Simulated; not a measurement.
Two free-standing sheets computed with an electronic-structure code: BeS (honeycomb monolayer, relaxed with r2SCAN, a = 3.449 Å); CrTe₂ (2H monolayer, relaxed with r2SCAN, a = 3.486 Å). These are one-electron levels of isolated sheets against the vacuum level; interface dipoles and quasiparticle corrections are left out. No spin polarisation and no zero-point or thermal terms; whether a cell exists isn't addressed.

```csv
level,BeS valence top (eV),BeS conduction bottom (eV),CrTe2 valence top (eV),CrTe2 conduction bottom (eV)
PBE,-6.42,-1.95,-4.87,-4.35
r2SCAN,-6.69,-1.63,-4.98,-4.42
HSE06,-7.13,-1.53,-5.18,-4.26
PBE0,-7.52,-1.17,-5.52,-3.93
```

Q: Work out the band offsets of the pair with HSE06.

A: Valence offset: -5.18 − (-7.13) = 1.95 eV, with CrTe₂ on top. Conduction offset: |-1.53 − (-4.26)| = 2.73 eV, with CrTe₂ lower.

Q: Which type of alignment is that, and where do carriers collect?

A: Type I: both edges of CrTe₂ lie inside the gap of BeS, so electrons and holes collect in CrTe₂. All levels in the table give this type.

Q: What is the lattice mismatch?

A: (3.486 − 3.449)/3.449 = +1.1 %, small enough for a commensurate stack with little strain.

Q: Do the edges of BeS straddle the water redox levels at pH 0, −4.44 and −5.67 eV?

A: The conduction bottom, -1.53 eV, lies 2.91 eV above H⁺/H₂, and the valence top, -7.13 eV, 1.46 eV below O₂/H₂O: yes, before overpotentials and solvation.

No spin-orbit coupling is included; it can move band edges with weight on the heavy atoms by tenths of an eV.

The meshes of the hybrids are coarse, so their gaps aren't converged to the digits shown.

Run times: 12 timed runs behind this (inputs of 2 to 3 atoms) took 3.1 to 47 s of wall time each (median 27 s), on 2 threads of AMD EPYC 7R13 (Zen 3), plus one NVIDIA H100 GPU for 8 of the runs. Among them: PBE band structure (2 runs), 3.1 to 10 s each on 2 threads; HSE06 single point (2 runs), 46 to 47 s each on one NVIDIA H100 GPU, with 2 threads. The times give a sense of scale, and aren't a controlled comparison. The hosts were shared, so the times are rough. The program was a development build.
